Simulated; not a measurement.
# What a trial cell of WCl₂ relaxes into

Computed with DFT PBE, scalar-relativistic, plane waves, PAW. Cutoff 420 eV, Gaussian smearing, Γ-centred meshes. Cell and atoms relax first on a coarse mesh, the cell is then made exact in the group found at 0.06 to 0.08 Å, and last on a converged mesh; the steps can't lower the symmetry of their start. No spin polarisation.

The guess for WCl₂ was made by a generator: species swapped into a database cell of MoS2 (R-3m, No. 166), with W on the Mo sites and Cl on the S sites. Lengths were set from tabulated atomic sizes, so they are only a guess.

```cif
data_structure
_symmetry_space_group_name_H-M 'R-3m:H'
_symmetry_Int_Tables_number 166
_cell_length_a 3.3193
_cell_length_b 3.3193
_cell_length_c 19.2027
_cell_angle_alpha 90.000
_cell_angle_beta 90.000
_cell_angle_gamma 120.000
_cell_volume 183.22
loop_
_atom_site_label
_atom_site_type_symbol
_atom_site_symmetry_multiplicity
_atom_site_Wyckoff_symbol
_atom_site_fract_x
_atom_site_fract_y
_atom_site_fract_z
_atom_site_occupancy
W1 W 3 a 0.00000 0.00000 0.00000 1
Cl1 Cl 6 c 0.00000 0.00000 0.75000 1
```

Formation energies are uncorrected and refer to the elements' standard structures at the same level (Cl₂ as a molecule).

Q: Where does the relaxation end?

A: The symmetry stays R-3m (No. 166). The volume per atom grows by 5.8 %, from 20.4 to 21.5 Å³. The shortest distance goes from 2.50 Å (W–Cl) to 2.51 Å (W–Cl). The ratio c/a of the conventional cell changes by a factor of 1.29. Conventional cell: a = 3.109 Å, c = 23.155 Å. Around W lie 6 Cl at 2.51 Å and 6 W at 3.11 Å; around Cl lie 3 W at 2.51 Å and 6 Cl at 3.11 Å.

```
CELL_PARAMETERS angstrom
1.55430 0.89737 7.71835
-1.55430 0.89737 7.71835
0.00000 -1.79475 7.71835
ATOMIC_POSITIONS crystal
W 0.00000 0.00000 0.00000
Cl 0.74222 0.74222 0.74222
Cl 0.25778 0.25778 0.25778
```

Q: Give its energy and gap.

A:

| Property | Result |
| --- | --- |
| Energy over the elements | −0.19 eV/atom |
| Gap on the 12×12×12 mesh of the 3-atom cell | 0 eV (a metal) |

The last run used Gaussian smearing of 0.10 eV. Weakly bound directions are ill-defined at this level, which has no dispersion term. Spin–orbit coupling, which can matter for W, is left out. Symmetry constrained the relaxation, so the result can be a saddle point. Another cell of the same search, in P-1, lies 146 meV/atom lower, so this cell isn't the stable form at this level.

Wall-clock times, where recorded: PBE single point (3 atoms), 14 s on one thread; PBE cell relaxation (3 runs, 3 to 12 atoms), 52 s to 5.3 min each on 1 to 4 threads. They ran on AMD EPYC (Zen 3). Launch command of the longest: `dft run input.yaml --threads 4 --pin off --max-ram 10240MiB --backend cpu --events-out ev --progress --plain --runs-dir out`. Each time covers all that its run computed. The hosts were shared, and the program was a development build.
